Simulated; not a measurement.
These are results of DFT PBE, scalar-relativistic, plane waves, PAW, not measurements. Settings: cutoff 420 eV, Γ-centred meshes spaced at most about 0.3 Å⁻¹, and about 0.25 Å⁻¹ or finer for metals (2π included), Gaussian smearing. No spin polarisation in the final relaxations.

These are static total energies at zero pressure.

Compare these two cells of Sc2GaN2, each relaxed at this level.

A.

```cif
data_structure
_symmetry_space_group_name_H-M 'I4/mmm'
_symmetry_Int_Tables_number 139
_cell_length_a 3.1352
_cell_length_b 3.1352
_cell_length_c 13.7155
_cell_angle_alpha 90.000
_cell_angle_beta 90.000
_cell_angle_gamma 90.000
_cell_volume 134.81
loop_
_atom_site_label
_atom_site_type_symbol
_atom_site_symmetry_multiplicity
_atom_site_Wyckoff_symbol
_atom_site_fract_x
_atom_site_fract_y
_atom_site_fract_z
_atom_site_occupancy
Sc1 Sc 4 e 0.00000 0.00000 0.33198 1
Ga1 Ga 2 a 0.00000 0.00000 0.00000 1
N1 N 4 e 0.50000 0.50000 0.32715 1
```

B.

```cif
data_structure
_symmetry_space_group_name_H-M 'P-1'
_symmetry_Int_Tables_number 2
_cell_length_a 3.6230
_cell_length_b 6.4453
_cell_length_c 7.2620
_cell_angle_alpha 100.363
_cell_angle_beta 104.137
_cell_angle_gamma 90.200
_cell_volume 161.56
loop_
_atom_site_label
_atom_site_type_symbol
_atom_site_symmetry_multiplicity
_atom_site_Wyckoff_symbol
_atom_site_fract_x
_atom_site_fract_y
_atom_site_fract_z
_atom_site_occupancy
Sc1 Sc 2 i 0.32730 0.93260 0.65844 1
Sc2 Sc 2 i 0.83202 0.46339 0.66783 1
Ga1 Ga 2 i 0.02083 0.80662 0.03642 1
N1 N 2 i 0.16957 0.88247 0.33673 1
N2 N 2 i 0.68190 0.38502 0.36247 1
```

**Question.** Which form is favoured at zero pressure, and by what margin per atom?

**Answer.** A is lower, by 112 meV/atom. A has space group I4/mmm (No. 139), 13.5 Å³/atom and no gap on its mesh; B has space group P-1 (No. 2), 16.2 Å³/atom and no gap. Counting N atoms around Ga and Sc (those within 1.25 times the shortest such distance or 1.15 times the sum of covalent radii, 1.27 where that leaves under three; the shortest distance is added where it exceeds 1.18 times the sum of covalent radii), A has Sc 5, Ga 2 from 2.4 Å and B has Sc 4, Ga 1. The denser one is the lower, and pressure would at first widen the difference. Both come from invented guesses.

Cells relaxed within their symmetry can be saddle points.

Of two of the runs behind this (PBE cell relaxation; inputs of 5 to 10 atoms), the shorter took 2.8 min of wall time and the longer 6 min, on one thread of Intel Xeon Gold 6455B (Sapphire Rapids). Launch command: `dft run input.yaml --threads 1 --pin off --max-ram 2560MiB --backend cpu --events-out ev --progress --plain --runs-dir out`. The hosts were shared, so the times are rough. The program was a development build.
